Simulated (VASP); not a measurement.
A run of VASP 6.6.1:

The input INCAR:

```
SYSTEM = ZrO2
PREC = Accurate
ENCUT = 520
EDIFF = 1E-6
ISMEAR = 0
SIGMA = 0.02
LREAL = .FALSE.
LASPH = .TRUE.
NELM = 100
ALGO = Normal
ISIF = 2
LWAVE = .FALSE.
LCHARG = .FALSE.
LDIPOL = .TRUE.
IDIPOL = 3
DIPOL = 0.5 0.5 0.500
GGA = PE
IVDW = 12
NBANDS = 19
```

KPOINTS

```
Automatic mesh
0
G
  12 12 1
  0 0 0
```

Contents of POSCAR:

```
ZrO2
1.0
    3.1339852254      0.0000000000      0.0000000000
   -1.5669926127      2.7141108203      0.0000000000
    0.0000000000      0.0000000000     32.0000000000
Zr O
1 2
Direct
    0.0000000000      0.0000000000      0.5000000000
    0.3333333333      0.6666666667      0.5364407145
    0.3333333333      0.6666666667      0.4635592855
```

Potentials or basis: VASP PAW PBE potentials, release 64 (Zr_sv, O).

Launch:

```bash
$ cat potpaw_PBE.64/Zr_sv/POTCAR potpaw_PBE.64/O/POTCAR > POTCAR
$ mpirun -np 1 vasp_std > vasp.out
```

Hardware: 1 thread of Intel(R) Xeon(R) Platinum 8488C (Sapphire Rapids), on a shared host.

Question: How long does it take, and how much memory?

Answer: Run time: 110 s on 1 thread of Intel(R) Xeon(R) Platinum 8488C (Sapphire Rapids), on a shared host, peak memory 0.42 GiB. Counts: scf iterations 22, k points 19.
